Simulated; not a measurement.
5 guesses for Be₃Se₄ and where they end

These are results of DFT PBE, scalar-relativistic, plane waves, PAW, not measurements. All cells share a 420 eV cutoff and Γ-centred k meshes spaced about 0.3 Å⁻¹ or finer (0.25 for metals, 2π included). No spin polarisation in the final relaxations.

Each guess was relaxed in cell and atoms at zero pressure, within the symmetry of its start. Temperature and zero-point effects are left out. Coordination counts Se atoms around Be (those within 1.25 times the shortest such distance or 1.15 times the sum of covalent radii).

```csv
guess,made from,start group,V start (Å³/atom),end group,V end (Å³/atom),coordination at the end,gap on mesh (eV),E over the lowest end (meV/atom)
1,a cell proposed by chemical analogy,P-4m2,18.4,P-4m2,20.0,Be 4,0,56
2,a cell proposed by chemical analogy,P6_3/m,18.3,P6_3/m,21.3,Be 4,0,114
3,a cell proposed by chemical analogy,I-42m,18.3,?,?,?,?,?
4,a cell proposed by chemical analogy,Pmn2_1,18.3,Pmn2_1,21.8,Be 4,1.13,0
5,a cell proposed by chemical analogy,P-43m,18.3,P-43m,19.1,Be 4,0,68
```

Guess 3 as it starts:

```cif
data_structure
_symmetry_space_group_name_H-M 'P 1'
_symmetry_Int_Tables_number 1
_cell_length_a 6.1727
_cell_length_b 6.1727
_cell_length_c 6.1727
_cell_angle_alpha 131.810
_cell_angle_beta 131.810
_cell_angle_gamma 70.529
_cell_volume 128.02
loop_
_atom_site_label
_atom_site_type_symbol
_atom_site_fract_x
_atom_site_fract_y
_atom_site_fract_z
_atom_site_occupancy
Be1 Be 0.25000 0.75000 0.50000 1
Be2 Be 0.75000 0.25000 0.50000 1
Be3 Be 0.50000 0.50000 0.00000 1
Se1 Se 0.37300 0.88300 0.00000 1
Se2 Se 0.88300 0.37300 0.00000 1
Se3 Se 0.11700 0.11700 0.49000 1
Se4 Se 0.62700 0.62700 0.51000 1
```

Question: Fill in the missing row: what does this guess relax into, and where does it rank?

Answer: It ends in space group I-42m (No. 121), with a = 4.919 Å, c = 11.160 Å, 19.3 Å³/atom and no gap; its coordination is Be 4. It lies 61 meV/atom over the lowest end, within the noise of guess 1 and within the noise of guess 5. Counting Se atoms around Be, this end and the lowest (guess 4) both have Be 4. The lowest (guess 4) holds Se–Se pairs (shortest 2.46 Å); in this end the shortest Se–Se distance is 3.43 Å.

```
Be Se
1.0
    -2.45931    2.45931    5.58000
     2.45931   -2.45931    5.58000
     2.45931    2.45931   -5.58000
Be Se
3 4
Direct
  0.25000 0.75000 0.50000
  0.75000 0.25000 0.50000
  0.50000 0.50000 0.00000
  0.38215 0.87574 0.00000
  0.87574 0.38215 0.00000
  0.12426 0.12426 0.50641
  0.61785 0.61785 0.49359
```

Formation energies are uncorrected and refer to the elements' standard structures at the same level.

Question: Is the lowest end bound against the elements?

Answer: Yes: its formation energy is −0.515 eV/atom. A negative formation energy is needed for stability but isn't enough: competing phases decide.

The k mesh leaves some 4 meV/atom of noise in the energy of each metallic cell. Weakly bound directions are ill-defined at this level, which has no dispersion term (P-4m2), and this can change margins and order among such cells. Kohn–Sham gaps at this level usually fall short of measured ones. The reference form of Se is held partly by dispersion forces, which this level lacks. With atoms moved at random, Pmn2_1, P-4m2 and I-42m came back. Without a clear test, and held by symmetry: P-43m and P6_3/m. A lower structure may well exist outside this small set. Some structure types and database cells were kept out of the candidates from the start, so a known form may be missing.

Time and hardware: 10 of the runs behind this (PBE cell relaxation; inputs of 7 to 14 atoms) needed 4.7 s to 2.6 min of wall time each (median 62 s), on one thread of Intel Xeon 6975P-C (Granite Rapids). Launch command: `dft run input.yaml --threads 1 --pin off --max-ram 2560MiB --backend cpu --events-out ev --progress --plain --runs-dir out`. The hosts were shared, so the times are rough. The program was a development build.
